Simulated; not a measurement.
Level of theory: DFT PBE, scalar-relativistic, plane waves, PAW. Settings: cutoff 420 eV, Γ-centred meshes spaced at most about 0.3 Å⁻¹, and about 0.25 Å⁻¹ or finer for metals (2π included), Gaussian smearing. No spin polarisation.

Temperature and zero-point effects are left out.

Two forms of Sn3Te were relaxed alike.

A.

Space group I4/mmm (No. 139). a = 4.592 Å, b = 4.592 Å, c = 11.003 Å, α = 90.00°, β = 90.00°, γ = 90.00°
```csv
atom,site,symmetry,x,y,z
Sn,4d,-4m2,0.0000,0.5000,0.2500
Sn,2b,4/mmm,0.5000,0.5000,0.0000
Te,2a,4/mmm,0.0000,0.0000,0.0000
```

B.

Space group P4/mmm (No. 123). a = 5.412 Å, b = 5.412 Å, c = 3.895 Å, α = 90.00°, β = 90.00°, γ = 90.00°
| atom | site | symmetry | x | y | z |
| --- | --- | --- | --- | --- | --- |
| Sn | 2e | mmm. | 0.0000 | 0.5000 | 0.5000 |
| Sn | 1c | 4/mmm | 0.5000 | 0.5000 | 0.0000 |
| Te | 1a | 4/mmm | 0.0000 | 0.0000 | 0.0000 |

Problem. Which is lower in energy, and by how much?

Solution. B is lower, by 39 meV/atom. A has the TiAl3 (D0_22) type, space group I4/mmm (No. 139), 29.0 Å³/atom and no gap on its mesh; B has Sn and Te ordered on bcc sites, space group P4/mmm (No. 123), 28.5 Å³/atom and no gap. Counting Sn atoms around Te (those within 1.25 times the shortest such distance or 1.15 times the sum of covalent radii, 1.27 where that leaves under three; a plus sign parts nearer from farther groups; the shortest distance is added where it exceeds 1.18 times the sum of covalent radii), A has Te 4+8 and B has Te 8+4 from 3.3 Å. Origin: A, reached from a Materials Project cell; B, invented. The lowest form computed isn't among them: it has space group Im-3m (No. 229), 30.6 Å³/atom and lies 94 meV/atom below the best shown.

These runs have no spin–orbit coupling, which can matter for Te. Cells relaxed within their symmetry can be saddle points. Some structure types and database cells were kept out of the candidates from the start, so a known form may be missing.
